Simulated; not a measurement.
Method: DFT PBE, scalar-relativistic, plane waves, PAW. Settings: cutoff 420 eV, Γ-centred meshes spaced at most about 0.3 Å⁻¹, and about 0.25 Å⁻¹ or finer for metals (2π included), Gaussian smearing. No spin polarisation in the final relaxations.

These are static total energies at zero pressure.

Two forms of Ti₂WN₃ were relaxed alike.

A.

```yaml
crystal:
  lattice:
    - [2.87778, 0.00000, 0.00000]
    - [-1.43889, 2.49223, 0.00000]
    - [0.00000, 0.00000, 8.33145]
  atoms:
    - { symbol: Ti, position: [0.33333, 0.66667, 0.34030] }
    - { symbol: Ti, position: [0.33333, 0.66667, 0.65970] }
    - { symbol: W, position: [0.33333, 0.66667, 0.00000] }
    - { symbol: N, position: [0.00000, 0.00000, 0.83909] }
    - { symbol: N, position: [0.00000, 0.00000, 0.16091] }
    - { symbol: N, position: [0.00000, 0.00000, 0.50000] }
```

B.

```yaml
crystal:
  lattice:
    - [4.98099, 0.00000, 0.00000]
    - [-2.49049, 4.31366, 0.00000]
    - [0.00000, 0.00000, 2.76743]
  atoms:
    - { symbol: Ti, position: [0.66667, 0.33333, 0.50000] }
    - { symbol: Ti, position: [0.33333, 0.66667, 0.50000] }
    - { symbol: W, position: [0.00000, 0.00000, 0.50000] }
    - { symbol: N, position: [0.67193, 0.00000, 0.00000] }
    - { symbol: N, position: [0.32807, 0.32807, 0.00000] }
    - { symbol: N, position: [0.00000, 0.67193, 0.00000] }
```

Problem. Which arrangement of the elements on these sites is preferred, and by what margin?

Solution. B is lower, by 9 meV/atom. The two share one framework of sites and differ in which element sits where. A has Ti and W ordered on tungsten carbide sites, space group P-6m2 (No. 187), 10.0 Å³/atom and no gap on its mesh; B has Ti and W ordered on tungsten carbide sites, space group P-62m (No. 189), 9.9 Å³/atom and no gap. Counting N atoms around Ti and W (those within 1.25 times the shortest such distance or 1.15 times the sum of covalent radii), A and B both have Ti 6, W 6. In A, around Ti lie 6 N at 2.13–2.23 Å, 1 Ti at 2.66 Å, 1 W at 2.84 Å and 6 Ti at 2.88 Å; W is surrounded by 6 N at 2.13 Å, 2 Ti at 2.84 Å and 6 W at 2.88 Å; N on a site of symmetry 3m is surrounded by 3 W at 2.13 Å and 3 Ti at 2.23 Å; 1 more site not described. In B, Ti has 6 N at 2.17 Å, 5 Ti at 2.77–2.88 Å and 3 W at 2.88 Å; W is surrounded by 6 N at 2.14 Å, 2 W at 2.77 Å and 6 Ti at 2.88 Å; around N lie 2 W at 2.14 Å and 4 Ti at 2.17 Å. Both come from invented guesses. A third cell relaxed alike, in R32, lies 18 meV/atom below the lower of the two.

The k mesh leaves some 4 meV/atom of noise in the energy of each metallic cell. Spin–orbit coupling, which can matter for W, is left out. Cells relaxed within their symmetry can be saddle points.

Run times: 3 of the runs behind this (PBE cell relaxation; inputs of 6 atoms) needed 4.4 to 5.2 min of wall time each, on one thread of Intel Xeon at 2.5 GHz (Skylake/Cascade Lake). Launch command: `dft run input.yaml --threads 1 --pin off --max-ram 2560MiB --backend cpu --events-out ev --progress --plain --runs-dir out`. The hosts were shared, and the program was a development build.
